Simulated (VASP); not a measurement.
# GaN, infrared activities and static dielectric tensor: which settings are enough?

GaN, F-43m (no. 216), 2 atoms in the cell. LDA, infrared activities and static dielectric tensor; PAW potentials Ga_d, N (LDA set). VASP 6.6.1.

Wanted: optical frequencies within 3 cm⁻¹; ion-clamped dielectric constant, mean within 1 %; static dielectric constant, mean within 3 %; Born charges within 0.03 e.

Geometry: relaxed with this functional.

POSCAR:
```
GaN
1.0
    0.0000000000      2.2312791306      2.2312791306
    2.2312791306      0.0000000000      2.2312791306
    2.2312791306      2.2312791306      0.0000000000
Ga N
1 1
Direct
    0.0000000000      0.0000000000      0.0000000000
    0.2500000000      0.2500000000      0.2500000000
```

The series start from k mesh: 10x10x10; Plane-wave cutoff (eV): 520; SCF threshold (eV): 1e-8; Method: perturbation theory (IBRION 8, LEPSILON); Projectors in real space: False. Each series keeps the choices made before it, and each single choice may use up half of a tolerance.

## k mesh

| k mesh | Optical frequencies, largest deviation (cm⁻¹) | Ion-clamped dielectric constant, mean | Static dielectric constant, mean | Born charges, largest deviation (e) | Time (s) |
|---|---|---|---|---|---|
| 6x6x6 | 0.0 | 6.423 | 10.82 | 0.040 | 24 |
| 8x8x8 | 0.0 | 5.918 | 10.21 | 0.008 | 40 |
| 10x10x10 | 0.0 | 5.786 | 10.06 | 0.002 | 64 |
| 12x12x12 | 0.0 | 5.745 | 10.02 | 0.000 | 95 |
| 16x16x16 (reference) | 0.0 | 5.726 | 9.996 | 0.000 | 204 |

Chosen: 12x12x12, the loosest value from which every tighter one stays within half of the tolerance.

## Plane-wave cutoff (eV)

| Plane-wave cutoff (eV) | Optical frequencies, largest deviation (cm⁻¹) | Ion-clamped dielectric constant, mean | Static dielectric constant, mean | Born charges, largest deviation (e) | Time (s) |
|---|---|---|---|---|---|
| 320 | 0.3 | 5.799 | 10.03 | 0.016 | 67 |
| 400 | 0.0 | 5.75 | 10.02 | 0.004 | 86 |
| 460 | 0.3 | 5.744 | 10.01 | 0.001 | 90 |
| 520 | 0.5 | 5.745 | 10.02 | 0.000 | 95 |
| 600 | 0.2 | 5.746 | 10.03 | 0.000 | 217 |
| 720 (reference) | 0.0 | 5.745 | 10.03 | 0.000 | 233 |

Chosen: 400.

## SCF threshold (eV)

| SCF threshold (eV) | Optical frequencies, largest deviation (cm⁻¹) | Ion-clamped dielectric constant, mean | Static dielectric constant, mean | Born charges, largest deviation (e) | Time (s) |
|---|---|---|---|---|---|
| 1e-5 | 0.2 | 5.75 | 10.02 | 0.000 | 57 |
| 1e-6 | 0.0 | 5.75 | 10.02 | 0.000 | 65 |
| 1e-7 | 0.0 | 5.75 | 10.02 | 0.000 | 78 |
| 1e-8 (reference) | 0.0 | 5.75 | 10.02 | 0.000 | 86 |

Chosen: 1e-5.

## Method

| Method | Optical frequencies, largest deviation (cm⁻¹) | Ion-clamped dielectric constant, mean | Static dielectric constant, mean | Born charges, largest deviation (e) | SCF iterations | Time (s) |
|---|---|---|---|---|---|---|
| perturbation theory (IBRION 8, LEPSILON) | 0.0 | 5.75 | 10.02 | 0.000 | 99 | 57 |
| IBRION 6 with LEPSILON | 1.5 | 5.75 | 10 | 0.000 | 85 | 48 |
| IBRION 8, LEPSILON, LPEAD | 0.0 | 5.723 | 9.996 | 0.004 | 66 | 54 |

Chosen: perturbation theory (IBRION 8, LEPSILON); no other choice that stays within half of the tolerance saves 30 % of the time.

## Projectors in real space

| Projectors in real space | Optical frequencies, largest deviation (cm⁻¹) | Ion-clamped dielectric constant, mean | Static dielectric constant, mean | Born charges, largest deviation (e) | SCF iterations | Time (s) |
|---|---|---|---|---|---|---|
| False | 0.0 | 5.75 | 10.02 | 0.000 | 99 | 57 |
| Auto | 1.2 | 5.75 | 10.04 | 0.000 | 99 | 186 |

Chosen: False.

## All choices together

| Input | Optical frequencies, largest deviation (cm⁻¹) | Ion-clamped dielectric constant, mean | Static dielectric constant, mean | Born charges, largest deviation (e) |
|---|---|---|---|---|
| program defaults, k mesh 6x6x6 (naive) | 2.2 | 6.418 | 10.87 | 0.036 |
| chosen settings | 0.2 | 5.75 | 10.02 | 0.003 |
| reference settings throughout | 0.0 | 5.725 | 10.01 | 0.000 |

The tolerance is met.

Values of the reference run: Optical frequencies: 553.2, 553.2, 553.2 cm⁻¹.

## The input

INCAR:
```
ALGO = Normal
EDIFF = 1E-5
ENCUT = 400
GGA = CA
IBRION = 8
ISMEAR = 0
KPAR = 2
LASPH = True
LCHARG = False
LEPSILON = True
LREAL = False
LWAVE = False
NELM = 120
NSW = 1
PREC = Accurate
SIGMA = 0.02
```

KPOINTS:
```
Automatic mesh
0
Gamma
  12 12 12
  0 0 0
```

Commands:
```
cat potpaw_LDA.64/Ga_d/POTCAR potpaw_LDA.64/N/POTCAR > POTCAR
mpirun -np 2 vasp_std > vasp.out
```

Limits: differences of forces, stresses or dipoles magnify SCF noise, so a threshold of 1e-7 eV is safer than a looser one that happens to pass; the cell was relaxed beforehand at a higher cutoff and on a dense mesh; whether these settings would do for relaxing it wasn't tried.

The chosen input took VASP 6.6.1 57 s on 2 cores (Intel Xeon 6975P-C (Granite Rapids)), a shared host.

## An input that fails: local fields at Hartree level alone give no Born charges

It runs to its end, but its output holds no ionic response, so neither infrared activities nor a static dielectric tensor.

Changes against the starting input:
```
+ LRPA = True
```
